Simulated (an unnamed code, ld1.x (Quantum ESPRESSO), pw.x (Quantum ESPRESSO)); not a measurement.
From atom to crystal: PAW potential for Th

- Element: thorium
- Generator: ld1.x (Quantum ESPRESSO) 7.5
- Type: PAW
- Functional: PBE
- Relativity: scalar-relativistic
- Frozen core: [Xe] 4f14 5d10
- Valence charge: 12
- Reference configuration: 5f0 6s2 6p6 6d2 7s1 7p0 (charge +1)
- Partial waves: 6s (bound): rcut 2.00, rcutus 2.25 bohr; 7s (bound): rcut 2.00, rcutus 2.25 bohr; 6p (bound): rcut 3.05, rcutus 3.45 bohr; 7p (bound, empty): rcut 3.05, rcutus 3.45 bohr; 6d (bound): rcut 3.35, rcutus 4.05 bohr; 6d channel at 2.95 Ry: rcut 3.35, rcutus 4.05 bohr; 5f (bound, empty): rcut 1.55, rcutus 1.85 bohr; 5f channel at 3.8 Ry: rcut 1.55, rcutus 1.85 bohr
- Local potential: all-electron potential smoothed inside 1.75 bohr (lloc = -1)
- Core correction: a·sin(br)/r model core inside 1.20 bohr
- Augmentation charge: PSQ, inside the norm-conserving radii

Crystal test: fcc Th in pw.x 7.5, no spin, 11³ k-points, Fermi–Dirac smearing 0.01 Ry, cutoffs 40/400 Ry. The lattice is a test structure that the element need not adopt, and mesh and smearing are coarse.

pw.x input:

```
&control
  calculation='scf', prefix='x', pseudo_dir='./', outdir='./tmp', tstress=.true., disk_io='low'
/
&system
  ibrav=0, nat=1, ntyp=1, ecutwfc=40, ecutrho=400, nbnd=14,
  occupations='smearing', smearing='fd', degauss=0.01
/
&electrons
  conv_thr=1e-09, mixing_beta=0.4, electron_maxstep=70
/
ATOMIC_SPECIES
Th 1.0 Th.UPF
CELL_PARAMETERS angstrom
  0.00000000 2.54270631 2.54270631
  2.54270631 0.00000000 2.54270631
  2.54270631 2.54270631 0.00000000
ATOMIC_POSITIONS crystal
Th 0.0000 0.0000 0.0000
K_POINTS automatic
11 11 11 0 0 0
```

```bash
pw.x < Th.scf.in > Th.scf.out
```

How does the run end?

Failed (cdiaghg: S matrix not positive definite). The atomic test gives a lowest overlap eigenvalue of -0.40 in the p channel. The largest radius (4.05 bohr) exceeds half the bond length (3.40 bohr), so the spheres overlap, which is one possible source of error among others. Note: ghost state, extra bound levels that the all-electron valence spectrum of the same l lacks: s at -24.6 eV (p not tested). A true bound ghost makes a file unfit for plane-wave use. Its overlap operator is not positive definite. Atomic configuration tests: test run stopped at test 4 of 7 (negative rho), 1 before it not solved. The log shows:

```
Message from routine setup:
     using ibrav=0 with symmetry is DISCOURAGED, use correct ibrav instead
     lattice parameter (alat)  =       6.7953  a.u.
     unit-cell volume          =     221.8785 (a.u.)^3
     number of electrons       =        12.00
     number of Kohn-Sham states=           14
     kinetic-energy cutoff     =      40.0000  Ry
     charge density cutoff     =     400.0000  Ry
     scf convergence threshold =      1.0E-09
     Exchange-correlation= SLA  PW   PBX  PBC
     number of k points=    56  Fermi-Dirac smearing, width (Ry)=  0.0100
     iteration #  1     ecut=    40.00 Ry     beta= 0.40
     Error in routine cdiaghg (54):
     S matrix not positive definite
```
